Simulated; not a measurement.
An input:

```yaml
crystal:
  lattice:
    - [-1.4345540696, 1.4345540696, 1.4345540696]
    - [1.4345540696, -1.4345540696, 1.4345540696]
    - [1.4345540696, 1.4345540696, -1.4345540696]
  atoms:
    - { symbol: Fe, position: [0.0, 0.0, 0.0], spin: 2.804 }
hamiltonian:
  xc: r2scan
  pseudopotentials:
    kind: paw
    paw:
      Fe: "pseudopotentials/Fe.paw"
basis:
  ecutwfc: 800
  fft_grid_basis: typed
kpoints:
  mp_grid: { grid: [15, 15, 15], shift: [0, 0, 0] }
magnetization:
  spin_polarized: true
scf:
  occupations: { method: fermi_dirac, width: 0.05 }
  lower_state_search: "off"
output:
  stress: true
```

Terminal output

```
Engine: dft, aarch64-unknown-linux-gnu
Pseudopotentials: kind: paw
Pseudopotential: Fe, paw, valence charge 16, recommended cutoff 500 eV (meta_gga) 
Functional definition: r2SCAN
  parameter k0 = 0.174
  parameter k1 = 0.065
  parameter a1 = 4.9479
  exchange = r2scan_x(k0 = k0, k1 = k1, a1 = a1)
  correlation = r2scan_c
Crystal: 1 atoms, lattice volume = 11.809 Å³
Basis set: ecut = 800 eV, 603 PW (Γ), exchange–correlation on 96×96×96 points (64 copies of the dense FFT grid, shifted against one another)
Bands: 14, of which v1, the nominal top of the filled ones, is band 8 counted from 1 (7 counted from 0)
Symmetry: 48 space group operations
Space group: Im-3m (ITA 229), of the structure as read, at distance tolerance 2.3e-5 Å
Magnetic group: BNS 229.140 (UNI 1642), of the structure as read, at distance tolerance 2.3e-5 Å
k-points: 120 of 3375
Non-local potential: Fe, projectors of the file, l = 0: 3, l = 1: 2, l = 2: 3, l = 3: 1
PAW form: soft (Blöchl's): semilocal exchange-correlation on the pseudo side does not see the compensation charge
PAW frozen core: Fe, regenerated for the run's functional (the file was generated under x = pbe(κ = 0.804, μ = 0.2195149727645171), c = pbe(β = 0.06672455060314922))
PAW one-centre angular grid: Fe, 590 points (default); XC on 160 Gauss nodes
Initial density: superposition of atomic densities (chi_scale 0.1, normalization cell)
Starting moments: Σ|m| = 2.804 μB on 1 of 1 site
Initial wavefunctions: pseudopotential atomic-orbital guess
Functional: x = r2scan, c = r2scan; τ floored in thin density (d = 2e-4 eV/Å³)
iter 1 solved again at ethr=1.18e-3 eV; its pass at ethr=3.10e-3 eV (dr2=1.89e-1 eV) is discarded
SCF iter   1: F=-4485.658164 eV  HF=-4485.355615 eV  |F-HF|=3.03e-1  |Δ(HF+E_count)|=         —  Δρ=5.19e-2 (↑1.34e-2 ↓5.19e-2)  dr2=1.89e-1  dr2_τ=1.54e-2  dr2_m=8.29e-2  M=2.655 μB ∫|m|=2.681 μB  β_m=1.00  ethr=1.18e-3  ⟨swp⟩=1.0  Hψ=23162  notcnv=0
SCF iter   2: F=-4485.858509 eV  HF=-4485.593816 eV  |F-HF|=2.65e-1  |Δ(HF+E_count)|=   2.38e-1  Δρ=2.14e-2 (↑1.82e-2 ↓2.14e-2)  dr2=4.28e-3  dr2_τ=9.83e-4  dr2_m=3.76e-2  M=2.634 μB ∫|m|=2.815 μB  β_m=1.00  ethr=1.18e-3  ⟨swp⟩=2.7  Hψ=7354  notcnv=0  κ⁻¹=1.0e0(r=1)
SCF iter   3: F=-4485.881179 eV  HF=-4485.663317 eV  |F-HF|=2.18e-1  |Δ(HF+E_count)|=   6.95e-2  Δρ=1.12e-2 (↑6.25e-3 ↓1.12e-2)  dr2=4.77e-3  dr2_τ=1.82e-4  dr2_m=5.35e-3  M=2.632 μB ∫|m|=2.881 μB  β_m=1.00  ethr=2.68e-5  ⟨swp⟩=2.3  Hψ=8935  notcnv=0  defer=123  κ⁻¹=1.3e-3(r=2)
SCF iter   4: F=-4485.890470 eV  HF=-4485.747483 eV  |F-HF|=1.43e-1  |Δ(HF+E_count)|=   8.42e-2  Δρ=6.45e-3 (↑6.45e-3 ↓1.84e-3)  dr2=1.88e-3  dr2_τ=1.62e-5  dr2_m=1.66e-3  M=2.638 μB ∫|m|=2.918 μB  β_m=1.20  ethr=2.68e-5  ⟨swp⟩=2.2  Hψ=7668  notcnv=0  defer=174
Mixer restart at iter 4: flushing history
spin-set hold released at iteration 4 (site moments contracting): the magnetisation degrees of freedom join the quasi-Newton model from the next iteration; the mixer history was flushed
SCF iter   5: F=-4485.894665 eV  HF=-4485.805519 eV  |F-HF|=8.91e-2  |Δ(HF+E_count)|=   5.80e-2  Δρ=2.11e-3 (↑2.11e-3 ↓1.05e-3)  dr2=1.40e-4  dr2_τ=1.20e-5  dr2_m=2.08e-4  M=2.644 μB ∫|m|=2.939 μB  β_m=1.20  ethr=1.18e-5  ⟨swp⟩=2.0  Hψ=7422  notcnv=0  defer=179  κ⁻¹=1.0e0(r=1)
SCF iter   6: F=-4485.897518 eV  HF=-4485.859616 eV  |F-HF|=3.79e-2  |Δ(HF+E_count)|=   5.41e-2  Δρ=1.79e-3 (↑1.79e-3 ↓8.15e-4)  dr2=1.09e-4  dr2_τ=4.84e-6  dr2_m=1.32e-4  M=2.652 μB ∫|m|=2.958 μB  β_m=1.20  ethr=8.73e-7  ⟨swp⟩=2.1  Hψ=7404  notcnv=0  defer=190  κ⁻¹=7.2e-3(r=2)
SCF iter   7: F=-4485.899296 eV  HF=-4485.891681 eV  |F-HF|=7.61e-3  |Δ(HF+E_count)|=   3.21e-2  Δρ=7.12e-4 (↑7.12e-4 ↓4.64e-4)  dr2=2.01e-5  dr2_τ=1.30e-6  dr2_m=2.17e-5  M=2.662 μB ∫|m|=2.978 μB  β_m=1.20  ethr=6.83e-7  ⟨swp⟩=2.1  Hψ=7420  notcnv=0  defer=191  κ⁻¹=5.0e-3(r=3)
SCF iter   8: F=-4485.899790 eV  HF=-4485.899493 eV  |F-HF|=2.96e-4  |Δ(HF+E_count)|=   7.81e-3  Δρ=2.89e-4 (↑2.89e-4 ↓1.93e-4)  dr2=1.93e-5  dr2_τ=3.38e-7  dr2_m=6.10e-7  M=2.672 μB ∫|m|=2.997 μB  β_m=1.20  ethr=1.25e-7  ⟨swp⟩=3.0  Hψ=7649  notcnv=0  defer=198  κ⁻¹=4.7e-4(r=4)
SCF iter   9: F=-4485.899802 eV  HF=-4485.899675 eV  |F-HF|=1.27e-4  |Δ(HF+E_count)|=   1.82e-4  Δρ=1.37e-4 (↑6.76e-5 ↓1.37e-4)  dr2=2.56e-6  dr2_τ=1.10e-7  dr2_m=3.46e-7  M=2.672 μB ∫|m|=2.997 μB  β_m=1.20  ethr=1.21e-7  ⟨swp⟩=2.6  Hψ=4968  notcnv=0  defer=198  κ⁻¹=3.5e-4(r=5)
SCF iter  10: F=-4485.899800 eV  HF=-4485.899637 eV  |F-HF|=1.64e-4  |Δ(HF+E_count)|=   3.81e-5  Δρ=1.44e-4 (↑1.44e-4 ↓6.97e-5)  dr2=7.74e-7  dr2_τ=3.58e-8  dr2_m=8.89e-7  M=2.672 μB ∫|m|=2.998 μB  β_m=1.20  ethr=1.60e-8  ⟨swp⟩=2.0  Hψ=4985  notcnv=0  defer=198  κ⁻¹=2.1e-4(r=6)
SCF iter  11: F=-4485.899808 eV  HF=-4485.899799 eV  |F-HF|=8.75e-6  |Δ(HF+E_count)|=   1.62e-4  Δρ=6.71e-5 (↑6.71e-5 ↓4.00e-5)  dr2=7.41e-8  dr2_τ=5.12e-9  dr2_m=2.79e-7  M=2.671 μB ∫|m|=2.995 μB  β_m=1.20  ethr=6.25e-10  ⟨swp⟩=3.0  Hψ=13035  notcnv=0  κ⁻¹=7.0e-6(r=7)
SCF iter  12: F=-4485.899808 eV  HF=-4485.899804 eV  |F-HF|=3.92e-6  |Δ(HF+E_count)|=   5.45e-6  Δρ=3.48e-5 (↑3.48e-5 ↓1.67e-5)  dr2=4.42e-8  dr2_τ=9.24e-10  dr2_m=5.46e-8  M=2.671 μB ∫|m|=2.996 μB  β_m=1.20  ethr=4.63e-10  ⟨swp⟩=4.0  Hψ=9618  notcnv=0  κ⁻¹=4.8e-7(r=8)
SCF iter  13: F=-4485.899809 eV  HF=-4485.899807 eV  |F-HF|=1.24e-6  |Δ(HF+E_count)|=   3.02e-6  Δρ=1.05e-5 (↑1.05e-5 ↓4.90e-6)  dr2=9.65e-9  dr2_τ=1.94e-10  dr2_m=2.34e-9  M=2.672 μB ∫|m|=2.996 μB  β_m=1.20  ethr=2.76e-10  ⟨swp⟩=4.0  Hψ=9537  notcnv=0  κ⁻¹=2.9e-6(r=8)
SCF iter  14: F=-4485.899809 eV  HF=-4485.899809 eV  |F-HF|=1.64e-7  |Δ(HF+E_count)|=   1.13e-6  Δρ=2.41e-6 (↑1.33e-6 ↓2.41e-6)  dr2=2.81e-10  dr2_τ=3.96e-11  dr2_m=3.11e-10  M=2.672 μB ∫|m|=2.996 μB  β_m=1.20  ethr=6.03e-11  ⟨swp⟩=4.0  Hψ=9203  notcnv=0  κ⁻¹=3.0e-7(r=8)
SCF iter  15: F=-4485.899809 eV  HF=-4485.899809 eV  |F-HF|=7.02e-8  |Δ(HF+E_count)|=   9.87e-8  Δρ=2.17e-6 (↑1.92e-6 ↓2.17e-6)  dr2=5.31e-11  dr2_τ=1.98e-11  dr2_m=4.30e-10  M=2.672 μB ∫|m|=2.996 μB  ethr=1.76e-12  ⟨swp⟩=3.0  Hψ=8006  notcnv=0
SCF 1 converged in 15 iterations: F = -4485.899809 eV  dr2 = 5.31e-11
this state was not tested for a lower state beside it, because the mixer in use, unlike msr1, does not test its closes by its own steps (another_mixer; see scf.mixing.algorithm and scf.lower_state_search)
SCF converged after 15 iterations
Magnetization: 2.6716 μB (9.3358 up, 6.6642 down)
Absolute magnetization: 2.9970 μB (∫|ρ↑−ρ↓|, with the PAW one-centre terms)
Spin contamination: 0.1240 ħ² per cell (⟨S²⟩ above its minimum at these occupations)
Per-site moments (μB) at R_I (Å): [(2.8264819957606626, 1.0249472205851586)]
Free energy (F): -4485.899809 eV
Harris-Foulkes:  -4485.899809 eV  (|F-HF|=7.02e-8)
Internal energy: -4485.893974 eV  (E = F + TS)
E sigma→0 (E₀):  -4485.896891 eV
Entropy (-TS):   -0.005835 eV (-5.835 meV/atom)
Fermi energy:    17.672462 eV
--- Per-component energies (eV) ---
  E_band       = -246.120988
  E_kinetic    = 348.326915
  E_local      = -2114.515992  (includes V_loc(G=0)·N_el)
  E_nonlocal   = 223.764998
  E_hartree    = 887.128455
  E_xc         = -112.809549
  E_vxc        = -167.448965  (∫ρ·V_xc dr)
  E_paw        = -1379.605489  (= ΣΔE_a)
  E_vpaw       = -322.551190  (= ΣTr[D̂ρ^β])
  E_aug_tail   = -0.000100  (compensation charges beyond the density's cutoff)
  E_vtau       = 12.046317  (kinetic-family band-sum trace: ∫τ·v_τ [+ j·A + Jᵃ·Aᵃ] dr)
  E_ewald      = -2337.893737
  E_core_change = -0.289475  (= ΣΔE_core)
  E_smearing   = -0.005835  (= −TS)
  E_closure    = 0.000000  (closes the sum)
  Σ components = -4485.899809   (vs F -4485.899809, Δ=0.00e0)
--- Stress (GPa, compression-positive) ---
       -0.002661      -0.000000      -0.000000
        0.000000      -0.002661       0.000000
       -0.000000      -0.000000      -0.002661
  P = ⅓ Tr σ = -0.0027 GPa (-0.027 kbar)
```

Command:

```sh
dft run input.yaml --threads 2 --pin off --max-ram 5120MiB --backend cpu --events-out ev --progress --plain --runs-dir out
```

On 2 threads of Arm Neoverse V1 (shared host) this took about 9.3 s of wall time and 18 s of CPU time, with 0.39 GiB at the peak.
